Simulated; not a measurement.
An input (plane waves, PAW) for LaB6 in the CaB6-type structure that has something wrong with it:

```yaml
crystal:
  lattice:
    - [4.1549734142, 0.0, 0.0]
    - [0.0, 4.1549734142, 0.0]
    - [0.0, 0.0, 4.1549734142]
  atoms:
    - { symbol: La, position: [0.0, 0.0, 0.0] }
    - { symbol: B, position: [0.1998455931, 0.5, 0.5] }
    - { symbol: B, position: [0.8001544069, 0.5, 0.5] }
    - { symbol: B, position: [0.5, 0.5, 0.1998455931] }
    - { symbol: B, position: [0.5, 0.5, 0.8001544069] }
    - { symbol: B, position: [0.5, 0.1998455931, 0.5] }
    - { symbol: B, position: [0.5, 0.8001544069, 0.5] }
basis:
  ecutwfc: 420
  ecutrho_ratio: 0
kpoints:
  mp_grid: { grid: [8, 8, 8] }
hamiltonian:
  xc: pbe
scf:
  occupations: { method: gaussian, width: 0.05 }
  max_iter: 50
output:
  forces: true
  stress: true
```

Launched as:
```sh
dft run input.yaml --threads 4 --pin off --max-ram 8192MiB --backend cpu --events-out ev --progress --plain --runs-dir out
```

**Question.** What is wrong with it?

**Answer.** A density cutoff under the waves'. Against the sound input: basis.ecutrho_ratio: 4 → 0 (the cap on iterations is only a precaution).

What the program printed:

```
Error: invalid value for `basis.ecutrho_ratio`: must be in [1, 1024]; got 0
```

The input was refused before any iteration. Run time: 0.06 s on 4 threads of Arm Neoverse V1, on a shared host, peak memory 0.073 GiB. The run before the change (PBE, 420 eV, 8×8×8 mesh) gave:

| run | P (GPa) | gap on the mesh (eV) | cell moment (μB) | largest force component (eV/Å) |
| --- | --- | --- | --- | --- |
| sound | 0.0 | metal | – | 0.000 |

The start was a prototype's sites filled with these elements; the Crystallography Open Database holds the compound in this structure.

Of that run: The cell is a metal with an odd number of electrons, and spin polarisation wasn't tried.
